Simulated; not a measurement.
**Two states of VO**

```
V O
1.0
     4.36601    2.18301    2.18301
     2.18301    4.36601    2.18301
     2.18301    2.18301    4.36601
V O
2 2
Cartesian
  0.0000 0.0000 0.0000
  4.3660 4.3660 4.3660
  2.1830 2.1830 2.1830
  6.5490 6.5490 6.5490
```

Single point with r2SCAN. Cutoff 500 eV, PAW datasets, 7×7×7 Γ-centred k mesh, gaussian filling (width 0.0608 eV).

State A: V1 up, V2 down (collinear spin). State B: V1 up, V2 up (collinear spin).

Q: Compare the two self-consistent states.

A: State A is lower by 155.7 meV an atom at zero smearing.

| state | free energy (meV/atom) | largest moment in a small sphere (μB) | net moment (μB/cell) | gap on mesh (eV) | pressure (GPa) | largest force (eV/Å) |
| --- | --- | --- | --- | --- | --- | --- |
| A | 0.0 | 2.21 | 0.00 | 1.45 | -6.5 | 0.00 |
| B | 155.3 | 2.27 | 5.90 | metal | 0.0 | 0.00 |

Origin: a known structure type with other elements, at an estimated volume, so it need not be a known compound. Caveats: semilocal functionals often miss the gap of such magnets; the k mesh is coarse if the cell is a metal.

Of two timed runs behind this (inputs of 4 atoms), the shorter needed 34 s of wall time and the longer 38 s, on one thread (processor not recorded). The program was a development build.
